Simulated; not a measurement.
```yaml
crystal:
  lattice:
    - [0.00000, 2.74284, 2.74284]
    - [2.74284, 0.00000, 2.74284]
    - [2.74284, 2.74284, 0.00000]
  atoms:
    - { symbol: Al, position: [0.00000, 0.00000, 0.00000] }
    - { symbol: As, position: [0.25000, 0.25000, 0.25000] }
```

PBE, hard PAW set made for 700 eV, wave cutoff 700 eV, 4×4×4 mesh, fixed fractional positions. The pressure is 11.9 GPa and the gap on the mesh 1.24 eV.

(1) The cell is scaled evenly to 1.128 times its volume. What pressure and gap follow, and what mean bulk modulus do the two pressures imply?

## Answers

(1) 0.9 GPa, gap 1.46 eV; B = −ΔP/Δln V ≈ 92 GPa over this range.

The cell is a model at fixed atoms and needn't be the relaxed known crystal. Spin-orbit coupling is left out. The mesh is coarse, so these values aren't converged.
